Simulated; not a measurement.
An input:

```yaml
crystal:
  lattice:
    - [0.0, 2.6615832179, 2.6615832179]
    - [2.6615832179, 0.0, 2.6615832179]
    - [2.6615832179, 2.6615832179, 0.0]
  atoms:
    - { symbol: Na, position: [0.0, 0.0, 0.0] }
hamiltonian:
  xc: r2scan
  pseudopotentials:
    kind: paw_fr
    paw:
      Na: "pseudopotentials/Na.paw"
basis:
  ecutwfc: 500
  fft_grid_basis: typed
kpoints:
  mp_grid: { grid: [10, 10, 10], shift: [0, 0, 0] }
magnetization:
  noncollinear: true
  spin_orbit: true
scf:
  occupations: { method: fermi_dirac, width: 0.1 }
```

and its output:

```
Engine: dft, x86_64-unknown-linux-gnu
Pseudopotentials: kind: paw_fr
Pseudopotential: Na, paw_fr, valence charge 9, recommended cutoff 500 eV (meta_gga) 
Functional definition: r2SCAN
  parameter k0 = 0.174
  parameter k1 = 0.065
  parameter a1 = 4.9479
  exchange = r2scan_x(k0 = k0, k1 = k1, a1 = a1)
  correlation = r2scan_c
non-collinear run that drives no moment, with spin-orbit: no starting moment large enough to seed its density (crystal.atoms[].spin), no starting occupations that ask for one, no magnetisation constraint and no magnetic field, so the semilocal B_xc is pinned to zero
Crystal: 1 atoms, lattice volume = 37.709 Å³
Basis set: ecut = 500 eV, 941 PW (Γ), exchange–correlation on 120×120×120 points (64 copies of the dense FFT grid, shifted against one another)
Bands: 18, of which v1, the nominal top of the filled ones, is band 9 counted from 1 (8 counted from 0)
Symmetry: 48 space group operations + 48 with time reversal
Magnetic group: BNS 225.117 (UNI 1619), of the structure as read, at distance tolerance 3.4e-5 Å
k-points: 47 of 1000
Projection manifold: j_resolved (fully-relativistic pseudo-atomic orbitals)
Non-local potential: Na, projectors of the file, l = 0: 3, l = 1: 4, l = 2: 2
PAW form: soft (Blöchl's): semilocal exchange-correlation on the pseudo side does not see the compensation charge
PAW frozen core: Na, regenerated for the run's functional (the file was generated under x = pbe(κ = 0.804, μ = 0.2195149727645171), c = pbe(β = 0.06672455060314922))
PAW one-centre angular grid: Na, 302 points (default); XC on 319 of its mesh's 2595 points in the sphere
Initial density: superposition of atomic densities (chi_scale 0.1, normalization cell)
Initial wavefunctions: pseudopotential atomic-orbital guess
Functional: x = r2scan, c = r2scan; τ floored in thin density (d = 2e-4 eV/Å³)
iter 1 solved again at ethr=1.45e-4 eV; its pass at ethr=3.10e-3 eV (dr2=1.30e-2 eV) is discarded
SCF iter   1: F=—  HF=-1488.549711 eV  |F-HF|=—  |Δ(HF+E_count)|=         —  Δρ=6.36e-3  dr2=1.30e-2  dr2_τ=2.76e-5  dr2_m=0.00e0 (ungated)  ethr=1.45e-4  |M|=0.00e0 ∫|m|=0.00e0 μB  |m|>n=0.0e0 m-floor=0.0e0 τ_xc=0.0e0  β_m=0.30  ⟨swp⟩=1.3  Hψ=2594  notcnv=0
SCF iter   2: F=—  HF=-1488.553529 eV  |F-HF|=—  |Δ(HF+E_count)|=   3.82e-3  Δρ=4.08e-3  dr2=6.45e-3  dr2_τ=8.51e-5  dr2_m=0.00e0 (ungated)  ethr=1.44e-4  |M|=0.00e0 ∫|m|=0.00e0 μB  |m|>n=0.0e0 m-floor=0.0e0 τ_xc=0.0e0  β_m=0.60  ⟨swp⟩=2.0  Hψ=649  notcnv=0
SCF iter   3: F=—  HF=-1488.556571 eV  |F-HF|=—  |Δ(HF+E_count)|=   3.04e-3  Δρ=5.51e-4  dr2=5.82e-5  dr2_τ=1.43e-6  dr2_m=0.00e0 (ungated)  ethr=7.17e-5  |M|=0.00e0 ∫|m|=0.00e0 μB  |m|>n=0.0e0 m-floor=0.0e0 τ_xc=0.0e0  β_m=0.58  ⟨swp⟩=3.0  Hψ=842  notcnv=0
SCF iter   4: F=—  HF=-1488.556630 eV  |F-HF|=—  |Δ(HF+E_count)|=   5.96e-5  Δρ=1.23e-4  dr2=3.18e-6  dr2_τ=2.52e-7  dr2_m=0.00e0 (ungated)  ethr=6.46e-7  |M|=0.00e0 ∫|m|=0.00e0 μB  |m|>n=0.0e0 m-floor=0.0e0 τ_xc=0.0e0  β_m=0.79  ⟨swp⟩=2.0  Hψ=637  notcnv=0
SCF iter   5: F=—  HF=-1488.556633 eV  |F-HF|=—  |Δ(HF+E_count)|=   2.83e-6  Δρ=2.84e-5  dr2=2.86e-7  dr2_τ=3.01e-10  dr2_m=0.00e0 (ungated)  ethr=3.53e-8  |M|=0.00e0 ∫|m|=0.00e0 μB  |m|>n=0.0e0 m-floor=0.0e0 τ_xc=0.0e0  β_m=0.86  ⟨swp⟩=2.0  Hψ=637  notcnv=0
SCF iter   6: F=-1488.556633 eV  HF=-1488.556633 eV  |F-HF|=7.79e-9  |Δ(HF+E_count)|=   1.64e-7  Δρ=5.45e-6  dr2=8.43e-9  dr2_τ=4.47e-11  dr2_m=0.00e0 (ungated)  ethr=1.11e-9  |M|=0.00e0 ∫|m|=0.00e0 μB  |m|>n=0.0e0 m-floor=0.0e0 τ_xc=0.0e0  ⟨swp⟩=2.0  Hψ=825  notcnv=0
SCF 1 converged in 6 iterations: F = -1488.556633 eV  dr2 = 8.43e-9
SCF converged after 6 iterations
Magnetization: |M| = 0.0000 μB,  M = (+0.0000, +0.0000, +0.0000) μB
Absolute magnetization: 0.0000 μB (∫|m|)
  site 0: m = (+0.0000, +0.0000, +0.0000) μB, |m| = 0.0000 μB  (R = 1.55 Å)
Free energy (F): -1488.556633 eV
Harris-Foulkes:  -1488.556633 eV  (|F-HF|=7.79e-9)
Internal energy: -1488.541394 eV  (E = F + TS)
E sigma→0 (E₀):  -1488.549014 eV
Entropy (-TS):   -0.015239 eV (-15.239 meV/atom)
Fermi energy:    1.630369 eV
--- Per-component energies (eV) ---
  E_band       = -252.816456
  E_kinetic    = 120.114660
  E_local      = -1450.658918  (includes V_loc(G=0)·N_el)
  E_nonlocal   = 115.883791
  E_hartree    = 531.841703
  E_xc         = -35.722842
  E_vxc        = -53.763979  (∫ρ·V_xc dr)
  E_paw        = -267.673216  (= ΣΔE_a)
  E_vpaw       = -52.925277  (= ΣTr[D̂ρ^β])
  E_aug_tail   = -0.000001  (compensation charges beyond the density's cutoff)
  E_vtau       = 4.845883  (kinetic-family band-sum trace: ∫τ·v_τ [+ j·A + Jᵃ·Aᵃ] dr)
  E_ewald      = -502.299856
  E_core_change = -0.026715  (= ΣΔE_core)
  E_smearing   = -0.015239  (= −TS)
  E_closure    = -0.000000  (closes the sum)
  Σ components = -1488.556633   (vs F -1488.556633, Δ=0.00e0)
```

Command:

```sh
dft run input.yaml --threads 1 --pin off --max-ram 3584MiB --backend cpu --events-out ev --progress --plain --runs-dir out
```

On 1 thread of Intel(R) Xeon(R) Platinum 8259CL CPU @ 2.50GHz (Skylake/Cascade Lake) (shared host) this took about 12 s of wall time and 11 s of CPU time.
